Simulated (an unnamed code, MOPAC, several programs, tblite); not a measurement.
LaBi (rocksalt) from semi-empirical methods to plane-wave DFT

Rocksalt LaBi, relaxed with r2SCAN in the unnamed code, was computed with several methods. It is cubic, Fm-3m (No. 225); conventional cell a = 6.660 Å, 36.93 Å³ an atom. Around La lie 6 Bi at 3.33 Å; around Bi lie 6 La at 3.33 Å. (Simulation; spin polarisation is off.)

```xyz
2
Lattice="0.0000 3.3300 3.3300 3.3300 0.0000 3.3300 3.3300 3.3300 0.0000" Properties=species:S:1:pos:R:3 pbc="T T T"
La    0.0000    0.0000    0.0000
Bi    3.3300    3.3300    3.3300
```

Gaps and times are for a single point on this cell; volume and bulk modulus come from each method's own relaxation or energy curve at fixed shape. Times are rough, from shared hosts (Intel Xeon Platinum 8259CL CPU @ 2.50GHz), and each method has its own mesh and cell size. PM7 (MOPAC), GFN1-xTB (tblite) treat a cluster of cells at its zone centre, which samples few k points: where these miss a band edge, the gap comes out too large for that reason alone. Gaps from k meshes are read at a limited set of points (mesh, symmetry points, PBE's band edges), so each method's own least gap may be somewhat smaller. xTB and the PM methods were fitted mostly to molecules, and can miss a solid's gap by electronvolts. d marks a direct gap, i an indirect one (no mark: not told apart), a dash a value that wasn't computed or didn't pass its checks.

| method | kind | gap (eV) | own volume (Å³/atom) | bulk modulus (GPa) | atoms computed | processor time |
| --- | --- | --- | --- | --- | --- | --- |
| light PBE (260 eV and a coarse mesh) | light plane-wave | overlap 0.45 | – | – | 2 | 1.8 s |
| PBE | semilocal | overlap 0.39 | 37.00 | 48 | 2 | 3 s |
| r2SCAN | semilocal | overlap 0.17 | 36.93 | 51 | 2 | 8.1 s |
| GFN1-xTB (tblite) | tight binding | 0 | – | – | 64 | – |
| PM7 (MOPAC) | semi-empirical | 2.38 | – | – | 64 | – |

Runs without a result: GFN2-xTB (tblite) (single point), PBE/single zeta (GPAW) (single point).

With PBE and r2SCAN the bands overlap or touch, or nearly. Semilocal functionals can close a real gap, so this doesn't show a metal; small gaps of other methods may in turn close between the points read or with spin-orbit coupling, and the solid may be a semimetal.

Spin-orbit coupling is left out; in compounds of Pb, Bi, Tl or Hg it can lower a gap by up to about 1 eV, split its edges or invert the bands.
